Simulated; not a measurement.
AlP (zincblende) under strain

AlP built on the zincblende prototype, relaxed with r2SCAN in a plane-wave code. It is cubic, F-43m (No. 216); conventional cell a = 5.479 Å, 20.55 Å³ an atom. Al has 4 P at 2.37 Å; P has 4 Al at 2.37 Å.

The axes x, y and z are those of this cell:
```
Al P
1.0
     0.00000    2.73926    2.73926
     2.73926    0.00000    2.73926
     2.73926    2.73926    0.00000
Al P
1 1
Direct
  0.00000 0.00000 0.00000
  0.25000 0.25000 0.25000
```

Unstrained: PBE gives an indirect gap of 1.602 eV, from Γ to X; the least direct gap is 3.221 eV at Γ. With r2SCAN the valence top lies at Γ and the conduction bottom at X, 1.927 eV higher; the smallest vertical gap, at Γ, is 3.908 eV. HSE06 gives an indirect gap of 2.285 eV, from Γ to X; the least direct gap is 4.157 eV at Γ. Meshes: PBE 8×8×8, r2SCAN 8×8×8, HSE06 6×6×6. Strains are changes of length per length. After each strain the atoms were relaxed again with r2SCAN within the symmetry that the strain leaves, so tilts or polar shifts that break it weren't tested; points keep the names that they have in the unstrained zone. No spin polarisation and no zero-point or thermal motion.

Changes of the least gap in eV (an overlap counts as a negative gap):
```tsv
strain	volume change (%)	space group	PBE	r2SCAN	HSE06	energy rise, r2SCAN (meV/atom)
uniaxial +1.22 % along x	+1.2	I-4m2	-0.017	-0.021	-0.019	1.3
epitaxial -2.28 % in the xy plane, free normal strain +2.20 %	-2.4	I-4m2	-0.203	-0.207	-0.208	9.7
biaxial -4.88 % in x and y, z held	-9.5	I-4m2	-0.395	-0.391	-0.398	69.1
```

Uniaxial +1.22 % along x, other directions held. HSE06: the gap goes from 2.285 to 2.266 eV (-0.019 eV); with r2SCAN the top three valence levels at Γ, degenerate before, become 2+1 from the top over 62 meV. Stress change with r2SCAN, compression positive: xx -1.66, yy -0.78, zz -0.78 GPa.

Epitaxial -2.28 % in the xy plane, free normal strain +2.20 %. HSE06: the gap goes from 2.285 to 2.077 eV (-0.208 eV); with r2SCAN the top three valence levels at Γ, degenerate before, become 2+1 from the top over 245 meV. Stress change with r2SCAN, compression positive: xx +3.38, yy +3.38, zz -0.03 GPa.

Biaxial -4.88 % in x and y, z held. HSE06: the gap goes from 2.285 to 1.887 eV (-0.398 eV); with r2SCAN the top three valence levels at Γ, degenerate before, become 2+1 from the top over 286 meV. Stress change with r2SCAN, compression positive: xx +12.16, yy +12.16, zz +8.53 GPa.

The meshes of the hybrids are coarse, so their gaps aren't converged to the digits shown.

The splittings at Γ are without spin-orbit coupling, which regroups them where it is of like size or larger.

Wall-clock times with 2 atoms in the input: PBE single point (4 runs), 0.7 to 1.1 s each on 2 to 4 threads; r2SCAN single point (4 runs), 1.4 to 2.9 s each on 2 to 4 threads; HSE06 single point (4 runs), 13 to 22 s each on 2 to 4 threads, plus one NVIDIA H100 GPU for one of the runs. They ran on 2 to 4 threads of AMD EPYC 7R13 (Zen 3), where recorded, plus one NVIDIA H100 GPU for one of the runs. Launch command of the longest: `dft run input.yaml --threads 4 --pin off --max-ram 3686MiB --backend cpu --events-out ev --progress --plain --runs-dir out`. This isn't a like-for-like benchmark. Some hosts were shared, and the program was a development build.
